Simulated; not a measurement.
An input (plane waves, PAW) for AuCu3-type LaIn₃ that has something wrong with it:

```yaml
crystal:
  lattice:
    - [4.7961345029, 0.0, 0.0]
    - [0.0, 4.7961345029, 0.0]
    - [0.0, 0.0, 4.7961345029]
  atoms:
    - { symbol: La, position: [0.0, 0.0, 0.0] }
    - { symbol: In, position: [0.0, 0.5, 0.5] }
    - { symbol: In, position: [0.5, 0.5, 0.0] }
    - { symbol: In, position: [0.5, 0.0, 0.5] }
basis:
  ecutwfc: 420
  ecutrho_ratio: 4
kpoints:
  mp_grid: { grid: [8, 8, 8] }
hamiltonian:
  xc: pbe
scf:
  occupations: { method: gaussian, width: 0.05 }
  NELM: 60
  max_iter: 50
output:
  forces: true
  stress: true
```

Launched as:
```sh
dft run input.yaml --threads 2 --pin off --max-ram 2662MiB --backend cpu --events-out ev --progress --plain --runs-dir out
```

Problem. What is wrong with it?

Solution. A keyword of another program. Against the sound input: scf.NELM: 60 (the cap on iterations is only a precaution).

What the program printed:

```
Error: YAML parse error: error: line 20 column 3: unknown field `NELM`, expected one of max_iter, algorithm, n_extra_bands, self_checks, convergence, lower_state_search, omitted_lower_state_checks, lower_solution_reach, mixing, occupations, eigensolver, initial_density, exx
  --> <input>:20:3
   |
```

The input was refused before any iteration. Cost: 0.03 s on 2 threads of Arm Neoverse V1, on a shared host, peak memory 0.021 GiB. The run before the change (PBE, 420 eV, 8×8×8 mesh) gave:

```tsv
run	P (GPa)	gap on the mesh (eV)	cell moment (μB)	largest force component (eV/Å)
sound	0.0	metal	–	0.000
```

This is a trial structure made by placing the elements on a prototype's sites, so it needn't be the stable form.
